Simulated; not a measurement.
RbLaS2 in the NaFeO2-type structure

Level of theory: DFT, PBE, scalar-relativistic, no spin polarisation; plane waves to 420 eV with PAW datasets, 10×10×10 k-mesh, Gaussian smearing of 0.05 eV. The datasets are the program's generated set soft_2.

```cif
data_structure
_symmetry_space_group_name_H-M 'P 1'
_symmetry_Int_Tables_number 1
_cell_length_a 8.0790
_cell_length_b 8.0790
_cell_length_c 8.0790
_cell_angle_alpha 31.074
_cell_angle_beta 31.074
_cell_angle_gamma 31.074
_cell_volume 124.63
loop_
_atom_site_label
_atom_site_type_symbol
_atom_site_fract_x
_atom_site_fract_y
_atom_site_fract_z
_atom_site_occupancy
Rb1 Rb 0.50000 0.50000 0.50000 1
La1 La 0.00000 0.00000 0.00000 1
S1 S 0.26751 0.26751 0.26751 1
S2 S 0.73249 0.73249 0.73249 1
```

The start was a prototype's sites filled with these elements; the Crystallography Open Database holds the compound in this structure.

The cell is relaxed to zero pressure at this level.

```
Space group                    : R-3m (No. 166)
Volume                         : 31.16 Å³/atom
Band gap                       : 2.68 eV
Smallest direct gap            : 2.89 eV
Bader charges                  : Rb 0.79; La 1.85; S -1.32 e
Bulk modulus (Birch–Murnaghan) : 36 GPa
Pressure derivative B0′        : 4.7
```

Q: Fill in the formation energy from the elements (0 K, uncorrected) (PBE).

A: -1.91 eV/atom.

Q: What does PBE give for the f electrons (orthogonalised atomic orbitals)?

A: La 0.25.

Formal charges Rb⁺, La³⁺, S²⁻ balance and leave closed shells on every ion, so a band insulator is expected, and the gap is 2.68 eV.

Within 0.6 eV of the edges the projected states are 89 % S 3p at the top of the valence band and 61 % La 5d at the bottom of the conduction band. The lowest excitation takes an electron from S back to La, as in ionic insulators.

**The experiment.** The Crystallography Open Database holds a measured cell of trigonal RbLaS2 (space group R-3m) at 293 K (1996): a, c = 4.296, 22.930 Å, 30.54 Å³/atom.

**Comparison.** The computed cell (4.328, 23.049 Å, 31.16 Å³/atom) differs from the database's by +2.0 % in volume, about +0.7 % in length. PBE usually overestimates volumes by a few per cent. The static lattice also lacks zero-point motion and thermal expansion, roughly 1.1 to 2.7 % in volume at 293 K by Grüneisen's rule, γ·3k_BT/(B0·V0) with γ of 1 to 2.5, so its own overestimate is larger than the figure.

Semilocal functionals underestimate band gaps, commonly by a third or more. For elements this heavy, spin–orbit coupling would shift levels and gaps; it isn't included here.

Wall-clock times with 4 atoms in the input, where recorded: PBE fixed-volume relaxation (7 runs), 37 to 49 s each; PBE single point, 55 s. They ran on 2 threads of Arm Neoverse V1. Launch command: `dft run input.yaml --threads 2 --pin off --max-ram 2662MiB --backend cpu --events-out ev --progress --plain --runs-dir out`. Each time covers all that its run computed. The hosts were shared, and the program was a development build.
